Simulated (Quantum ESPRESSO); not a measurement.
## KCl (Sylvite): phonons by linear response

How does KCl (Sylvite) vibrate, and is this structure a minimum?

Main program and level: Quantum ESPRESSO 7.5; DFT LDA, scalar-relativistic, plane waves, PseudoDojo norm-conserving pseudopotentials.

Most raw output is cut from this account.

### 1. Starting point

Symmetry: Fm-3m, No. 225, cubic system. The conventional cell has a = 6.293 Å, b = 6.293 Å, c = 6.293 Å, α = 90.00°, β = 90.00°, γ = 90.00°. K has 6 Cl at 3.15 Å nearest. Cl has 6 K at 3.15 Å nearest. Farther neighbours and most contacts between anions are not listed.

Structure file:

```
CELL_PARAMETERS angstrom
-3.14647 0.00000 3.14647
0.00000 3.14647 3.14647
-3.14647 3.14647 0.00000
ATOMIC_POSITIONS crystal
K 0.00000 0.00000 0.00000
Cl 0.50000 0.50000 0.50000
```

### 2. A probe with smearing

A cheap run with smearing and empty bands tells whether the crystal has a gap, which decides between fixed occupations and smearing later on.

probe.in reads:

```
&control
   calculation = 'scf'
   prefix = 'x'
   outdir = './tmp'
   pseudo_dir = './pseudo'
   tprnfor = .true.
   tstress = .true.
   verbosity = 'high'
/
&system
   ibrav = 2
   celldm(1) = 11.89193312
   nat = 2
   ntyp = 2
   ecutwfc = 79.0
   occupations = 'smearing'
   smearing = 'gaussian'
   degauss = 0.01
/
&electrons
   conv_thr = 1.0d-07
   mixing_beta = 0.7
   electron_maxstep = 100
/
ATOMIC_SPECIES
 K      39.0983  K.upf
 Cl     35.4500  Cl.upf
ATOMIC_POSITIONS crystal
 K      0.000000000   0.000000000   0.000000000
 Cl     0.500000000   0.500000000   0.500000000
K_POINTS automatic
 6 6 6 0 0 0
```

Run with:

```sh
$ OMP_NUM_THREADS=1 mpirun -n 4 pw.x -nk 4 -in probe.in > probe.out
```

The job ended after 4.8 s (4 MPI ranks of Arm Neoverse V1, shared host).

Numbers from this step:

```
volume per atom   : 31.15 Å³
pressure          : -1.971 GPa
gap on the k-mesh : 4.744 eV
```

A gap of 4.7 eV opens on this mesh, so the crystal is taken as an insulator; the start stands at -2.0 GPa.

### 3. Relaxing the cell and atoms

The relaxation runs at a cutoff a fifth above that of the response, since stress converges more slowly with the basis than frequencies do. Forces and stress are brought to rest with tight thresholds.

relax.in reads:

```
&control
   calculation = 'vc-relax'
   prefix = 'x'
   outdir = './tmp'
   pseudo_dir = './pseudo'
   tprnfor = .true.
   tstress = .true.
   forc_conv_thr = 2.0d-05
   etot_conv_thr = 1.0d-07
   nstep = 40
/
&system
   ibrav = 2
   celldm(1) = 11.89193312
   nat = 2
   ntyp = 2
   ecutwfc = 95
   occupations = 'fixed'
   nbnd = 10
/
&electrons
   conv_thr = 1.0d-11
   mixing_beta = 0.7
   electron_maxstep = 100
/
&ions
/
&cell
   press_conv_thr = 0.2
/
ATOMIC_SPECIES
 K      39.0983  K.upf
 Cl     35.4500  Cl.upf
ATOMIC_POSITIONS crystal
 K      0.000000000   0.000000000   0.000000000
 Cl     0.500000000   0.500000000   0.500000000
K_POINTS automatic
 6 6 6 0 0 0
```

Run with:

```sh
$ OMP_NUM_THREADS=1 mpirun -n 4 pw.x -nk 4 -in relax.in > relax.out
```

It took 52 s on 4 MPI ranks.

Step by step:

```csv
step,energy less that of the first step (eV),largest force (eV/Å),pressure (GPa),volume (Å³)
1,0.0000,0.0000,-1.97,62.30
2,-0.0074,0.0000,-1.83,61.68
3,-0.0173,0.0000,-1.60,60.75
4,-0.0294,0.0000,-1.21,59.38
5,-0.0406,0.0000,-0.53,57.35
6,-0.0427,0.0000,0.07,55.89
7,-0.0427,0.0000,0.00,56.06
8,-0.0427,0.0000,0.00,56.05
9,-0.0427,0.0000,0.00,56.05
```

```csv
"conventional cell, symmetrised",before,after,change
a (Å),6.293,6.075,-3.5 %
b (Å),6.293,6.075,-3.5 %
c (Å),6.293,6.075,-3.5 %
volume (Å³/atom),31.15,28.03,-10.0 %
```

Final coordinates:

```cif
data_structure
_symmetry_space_group_name_H-M 'P 1'
_symmetry_Int_Tables_number 1
_cell_length_a 4.2957
_cell_length_b 4.2957
_cell_length_c 4.2957
_cell_angle_alpha 60.000
_cell_angle_beta 60.000
_cell_angle_gamma 60.000
_cell_volume 56.05
loop_
_atom_site_label
_atom_site_type_symbol
_atom_site_fract_x
_atom_site_fract_y
_atom_site_fract_z
_atom_site_occupancy
K1 K 0.00000 0.00000 0.00000 1
Cl2 Cl 0.50000 0.50000 0.50000 1
```

The last row of the table of steps is pw.x's closing run on a basis chosen anew for the final cell, so its energy can jump.

Read from the output:

```yaml
volume_per_atom: 28.03 Å³
pressure: -0.001 GPa
gap_on_the_k_mesh: 5.116 eV
```

The volume changes by -10.0 % from the cell with which this run began.

### 4. Self-consistent run for the response

Perturbation theory inherits every error of the wavefunctions, so the threshold is set near the limit of the arithmetic. With a gap, occupations are fixed, which also allows the response to an electric field.

scf.in reads:

```
&control
   calculation = 'scf'
   prefix = 'x'
   outdir = './tmp'
   pseudo_dir = './pseudo'
   tprnfor = .true.
   tstress = .true.
/
&system
   ibrav = 2
   celldm(1) = 11.48020528
   nat = 2
   ntyp = 2
   ecutwfc = 79.0
   occupations = 'fixed'
   nbnd = 10
/
&electrons
   conv_thr = 1.0d-12
   mixing_beta = 0.7
   electron_maxstep = 100
/
ATOMIC_SPECIES
 K      39.0983  K.upf
 Cl     35.4500  Cl.upf
ATOMIC_POSITIONS crystal
 K      0.000000000   0.000000000   0.000000000
 Cl     0.500000000   0.500000000   0.500000000
K_POINTS automatic
 8 8 8 0 0 0
```

Run with:

```sh
$ OMP_NUM_THREADS=1 mpirun -n 4 pw.x -nk 4 -in scf.in > scf.out
```

It took 8.8 s on 4 MPI ranks; 35 s of CPU time.

The cell stands at -0.001 GPa, close enough for phonons.

### 5. Phonons on a q mesh

Linear response treats each wavevector in the unit cell, with no supercell; the 4×4×4 mesh fixes the range of the force constants to be had.

ph.in reads:

```
phonons
&inputph
   prefix = 'x'
   outdir = './tmp'
   fildyn = 'x.dyn'
   tr2_ph = 1.0d-18
   epsil = .true.
   ldisp = .true.
   nq1 = 4
   nq2 = 4
   nq3 = 4
/
```

Run with:

```sh
$ OMP_NUM_THREADS=1 mpirun -n 4 ph.x -nk 4 -in ph.in > ph.out
```

The job ended after 52 min (4 MPI ranks; 3.4 h of CPU time).

Read from the output:

* miss of the charge sum rule: 5.60e-4 e
* largest acoustic frequency at the zone centre before the sum rule: -1.05 cm⁻¹
* highest optical zone-centre mode (no LO-TO term): 161.5 cm⁻¹
* lowest optical zone-centre mode: 161.5 cm⁻¹
* mean high-frequency dielectric constant: 2.512
* largest Born charge in size (third of the trace): 1.11 e
* lowest mode on the q mesh (acoustic ones at the zone centre apart): 41.06 cm⁻¹

Frequencies (cm⁻¹) at each irreducible wavevector; negative means imaginary. Frequencies by wavevector:

```csv
q (fractions),star,mode 1,mode 2,mode 3,mode 4,mode 5,mode 6
0 0 0,1,-1.05,-1.05,-1.05,161.5,161.5,161.5
0 0 0.25,8,67.91,67.91,89.16,151.9,151.9,207.5
0 0 -0.5,4,116.3,116.3,125.4,125.4,158.1,167.1
0 0.25 0.25,6,41.06,41.06,124.8,163.8,163.8,174.4
0 0.25 -0.5,24,79.87,99.48,114.5,153.7,160,168.3
0 0.25 -0.25,12,67.95,115.8,125.5,136.6,166.4,167.8
0 -0.5 -0.5,3,56.6,56.6,105.1,165.9,165.9,171.2
0.25 -0.5 -0.25,6,85.5,85.5,129.2,134.5,168.7,168.7
```

Born charge (rows field, columns displacement), before the sum rule (e), principal values of the symmetric part by kind of site:

```csv
atom,atoms with these values,low,middle,high,mean
K1,1,1.11,1.11,1.11,1.11
Cl2,1,-1.11,-1.11,-1.11,-1.11
```

In full for K1:

```
1.11 0.00 0.00
0.00 1.11 0.00
0.00 0.00 1.11
```

High-frequency dielectric tensor:

```
2.51 0.00 0.00
0.00 2.51 0.00
0.00 0.00 2.51
```

The acoustic modes at Γ come out as far as 1.1 cm⁻¹ from zero, where they should vanish, a small numerical error; the Born charges miss their sum rule by 5.6e-4 e, which is good.

### 6. Fourier transform to real space

The dynamical matrices of the mesh are Fourier-transformed to force constants in real space, after the long-range dipole part is taken out.

q2r.in reads:

```
&input
   fildyn = 'x.dyn'
   zasr = 'simple'
   flfrc = 'x.fc'
/
```

Run with:

```sh
$ q2r.x < q2r.in > q2r.out
```

Elapsed: 0.53 s, on 1 thread.

### 7. Dispersion

From the force constants any wavevector is cheap; points of the mesh come back as solved, but for the sum rule and, in polar crystals, the LO-TO term at Γ; the rest is interpolation.

matdyn.in reads:

```
&input
   asr = 'simple'
   flfrc = 'x.fc'
   flfrq = 'x.freq'
   flvec = 'x.modes'
   q_in_band_form = .true.
   q_in_cryst_coord = .true.
/
8
  0.0000000   0.0000000   0.0000000  12  ! GAMMA
 -0.0000000   0.5000000   0.5000000  12  ! X
 -0.0000000   0.6250000   0.3750000   1  ! U
 -0.3750000   0.3750000  -0.0000000  12  ! K
  0.0000000   0.0000000   0.0000000  12  ! GAMMA
 -0.0000000   0.5000000  -0.0000000  12  ! L
 -0.2500000   0.5000000   0.2500000  12  ! W
 -0.0000000   0.5000000   0.5000000   1  ! X
```

Run with:

```sh
$ matdyn.x -in matdyn.in > matdyn.out
```

The job ended after 0.54 s (1 thread).

Numbers from this step:

```
lowest frequency on the path : 0 cm⁻¹
```

Matdyn.x, sum rule simple. The phonon branches at the labelled points (cm⁻¹):

```csv
point,branch 1,branch 2,branch 3,branch 4,branch 5,branch 6
Γ,0,0,0,162,162,222
halfway,41,41,125,164,164,174
X,57,57,105,166,166,171
halfway,64,73,103,163,166,171
U,82,95,105,154,164,170
jump to K,82,95,105,154,164,170
halfway,51,94,111,139,165,191
Γ,0,0,0,162,162,222
halfway,68,68,89,152,152,208
L,116,116,125,125,158,167
halfway,98,99,134,136,162,164
W,86,86,129,134,169,169
halfway,67,87,100,159,167,170
X,57,57,105,166,166,171
```

All branches are real along the path.

### 8. Sums over the zone

Sums over the zone need many more wavevectors than were solved, so the interpolation is sampled on a dense mesh.

matdyn.in reads:

```
&input
   asr = 'simple'
   flfrc = 'x.fc'
   dos = .true.
   fldos = 'x.dos'
   nk1 = 13
   nk2 = 13
   nk3 = 13
   deltaE = 0.3
/
```

Run with:

```sh
$ matdyn.x -in matdyn.in > matdyn.out
```

Wall time 4.7 s (1 thread).

Numbers from this step:

| Property | Result |
| --- | --- |
| share of modes beyond 3i cm⁻¹ on the dense interpolated mesh | 0 |
| zero-point energy per atom | 23.62 meV |
| heat capacity at 300 K | 24.12 J/(mol atoms K) |
| vibrational entropy at 300 K | 39.31 J/(mol atoms K) |

The phonon density of states has structure finer than the step of the table below, so its rows give means over 5 cm⁻¹, whole bins alone (the curve runs from 0 to 222 cm⁻¹). Peaks (cm⁻¹: height): total 104.4: 0.0436, 128.4: 0.0732, 163.2: 0.114, 168.0: 0.186; Cl 128.4: 0.0454, 163.2: 0.0598, 168.0: 0.0897; K 112.8: 0.0285, 128.4: 0.0278, 163.2: 0.0546, 168.0: 0.0964.

Tetrahedra. Phonon density of states against wavenumber; means over each step; values in 1/cm⁻¹/cell:

```csv
wavenumber (cm⁻¹),total,Cl,K
5,2.5e-5,1.3e-5,1.5e-5
10,9.9e-5,4.6e-5,5.4e-5
15,3.4e-4,1.6e-4,1.8e-4
20,0.00118,5.6e-4,6.2e-4
25,0.00199,9.4e-4,0.00104
30,0.00302,0.00143,0.00158
35,0.00505,0.00241,0.00265
40,0.00686,0.00326,0.00360
45,0.00960,0.00457,0.00503
50,0.0126,0.00599,0.00661
55,0.0179,0.00853,0.00939
60,0.0253,0.0120,0.0132
65,0.0281,0.0134,0.0147
70,0.0296,0.0140,0.0156
75,0.0317,0.0149,0.0168
80,0.0357,0.0167,0.0190
85,0.0378,0.0175,0.0204
90,0.0367,0.0166,0.0202
95,0.0393,0.0172,0.0220
100,0.0379,0.0156,0.0223
105,0.0421,0.0164,0.0256
110,0.0395,0.0138,0.0258
115,0.0267,0.0111,0.0155
120,0.0285,0.0153,0.0132
125,0.0506,0.0296,0.0210
130,0.0418,0.0241,0.0177
135,0.0201,0.0107,0.00937
140,0.0478,0.0291,0.0187
145,0.0542,0.0325,0.0217
150,0.0509,0.0296,0.0212
155,0.0669,0.0374,0.0296
160,0.0915,0.0487,0.0428
165,0.115,0.0576,0.0577
170,0.0823,0.0390,0.0433
175,0.0197,0.00902,0.0107
180,0.0136,0.00644,0.00721
185,0.0108,0.00522,0.00560
190,0.00916,0.00450,0.00466
195,0.00769,0.00383,0.00386
200,0.00661,0.00333,0.00328
205,0.00540,0.00275,0.00265
210,0.00438,0.00225,0.00212
215,0.00303,0.00157,0.00145
```

Harmonic thermodynamic functions per atom, summed over the density of states scaled to three modes an atom; melting is ignored. Thermodynamic functions:

```csv
T (K),F_vib (meV/atom),S (J/mol-atom/K),C_V (J/mol-atom/K)
0,23.62,0,0
50,22.9,4.783,9.858
100,17.76,14.9,18.8
200,-5.98,29.7,23.14
300,-42.04,39.31,24.12
400,-86.57,46.3,24.47
500,-137.5,51.78,24.64
600,-193.6,56.28,24.73
700,-253.9,60.1,24.79
800,-318,63.41,24.82
900,-385.2,66.34,24.85
1000,-455.4,68.96,24.87
```

At 300 K the heat capacity has reached 97 % of the Dulong-Petit value.

### 9. Zone-centre analysis

A rigid shift of the crystal must cost nothing, but grids and finite bases break this; the acoustic sum rule is imposed before the matrix is diagonalised again. With Born charges the intensities follow, and the static dielectric tensor.

dynmat.in reads:

```
&input
   fildyn = 'x.dyn1'
   asr = 'simple'
   fileig = 'dynmat.eig'
   lperm = .true.
/
```

Run with:

```sh
$ dynmat.x -in dynmat.in > dynmat.out
```

Elapsed: 0.45 s, on 1 thread.

Read from the output:

```
mean static dielectric constant : 4.740
```

Unit eigenvectors of the mass-weighted matrix after the sum rule; no LO-TO term. Modes at Γ, with each element's share of the kinetic energy:

```csv
mode,frequency (cm⁻¹),symmetry,K %,Cl %
1,0.0,acoustic,52,48
2,0.0,acoustic,52,48
3,0.0,acoustic,52,48
4,161.5,T1u,48,52
5,161.5,T1u,48,52
6,161.5,T1u,48,52
```

Displacements in mode 5 (161.5 cm⁻¹), the largest set to 1:
```
K1  -0.91  0.28  0.00
Cl2  1.00 -0.31  0.00
```

Degenerate modes summed, no LO-TO term. Infrared lines, with heights relative to the strongest:

```csv
position (cm⁻¹),lines merged,label,"IR intensity, relative"
162,3,T1u,100
```

Static dielectric tensor (ions relaxed, fixed cell):

```
4.74 0.00 0.00
0.00 4.74 0.00
0.00 0.00 4.74
```

The rule moves no optical mode by more than 0.1 cm⁻¹.

### 10. Sum rules set otherwise (asr crystal)

The rule can be imposed in more than one way; the choices should agree where the raw error is small.

dynmat.in reads:

```
&input
   fildyn = 'x.dyn1'
   asr = 'crystal'
   fileig = 'dynmat.eig'
   lperm = .true.
/
```

Run with:

```sh
$ dynmat.x -in dynmat.in > dynmat.out
```

Elapsed: 0.45 s, on 1 thread.

Zone-centre frequencies as printed; negative means imaginary. Modes:

```csv
mode,frequency (cm⁻¹)
1,0
2,0
3,0
4,161.5
5,161.5
6,161.5
```

Against the first rule no mode moves by more than 0.1 cm⁻¹.

### 11. Sum rules set otherwise: a sum rule for molecules or wires on a crystal

This rule also removes rotations, which suits wires and not a crystal; it is tried to see the harm.

dynmat.in reads:

```
&input
   fildyn = 'x.dyn1'
   asr = 'one-dim'
   fileig = 'dynmat.eig'
   lperm = .true.
/
```

Run with:

```sh
$ dynmat.x -in dynmat.in > dynmat.out
```

The job ended after 0.45 s (1 thread).

The run ended normally, but on settings that are not sound.

The fault: a sum rule for molecules or wires on a crystal; 1 optical mode is projected out to zero frequency, as if it were a rotation, and the static dielectric tensor is spoilt.

For a crystal the rule has to be 'simple' or 'crystal'.

Zone-centre frequencies as printed; negative means imaginary. Modes:

```csv
mode,frequency (cm⁻¹)
1,0
2,0
3,0
4,0
5,161.5
6,161.5
```

### 12. The LO-TO splitting (1 0 0)

A longitudinal polar mode sets up a macroscopic field that stiffens it; the term hangs on the direction from which q goes to zero.

dynmat.in reads:

```
&input
   fildyn = 'x.dyn1'
   asr = 'simple'
   fileig = 'dynmat.eig'
   q(1) = 1.0
   q(2) = 0.0
   q(3) = 0.0
/
```

Run with:

```sh
$ dynmat.x -in dynmat.in > dynmat.out
```

The job ended after 0.45 s (1 thread).

This step gave:

```
highest mode moved by the LO-TO term : 221.9 cm⁻¹
```

Zone-centre frequencies as printed; negative means imaginary. Modes:

```csv
mode,frequency (cm⁻¹)
1,0
2,0
3,0
4,161.5
5,161.5
6,221.9
```

The field moves one mode, from 162 to 222 cm⁻¹; the others stay.

### 13. The dispersion under another sum rule (asr all)

The sum rule corrects the force constants themselves, so it can shift branches at any wavevector, low ones most.

matdyn.in reads:

```
&input
   asr = 'all'
   flfrc = 'x.fc'
   flfrq = 'x.freq'
   flvec = 'x.modes'
   q_in_band_form = .true.
   q_in_cryst_coord = .true.
/
8
  0.0000000   0.0000000   0.0000000   8  ! GAMMA
 -0.0000000   0.5000000   0.5000000   8  ! X
 -0.0000000   0.6250000   0.3750000   1  ! U
 -0.3750000   0.3750000  -0.0000000   8  ! K
  0.0000000   0.0000000   0.0000000   8  ! GAMMA
 -0.0000000   0.5000000  -0.0000000   8  ! L
 -0.2500000   0.5000000   0.2500000   8  ! W
 -0.0000000   0.5000000   0.5000000   1  ! X
```

Run with:

```sh
$ matdyn.x -in matdyn.in > matdyn.out
```

Wall time 0.53 s (1 thread).

At the labelled points the branches move by no more than 0.1 cm⁻¹. The log warns that this rule wants the long-range part of the force constants stored apart (write_lr, read_lr) in a polar crystal, which was not done.

(Part 1 of 2 ends here.)

[Host names and launcher messages were left out of these logs when they were recorded.]

[Logs are printed without paths, hosts, clocks, repeated set-up lines and the standing remarks that a program may print on its own settings, such as how far it seeks lower states.]

[Hosts, paths, dates, database ids (printed as entryN), source tags and the programs' standing remarks are cut or masked in the printed files.]
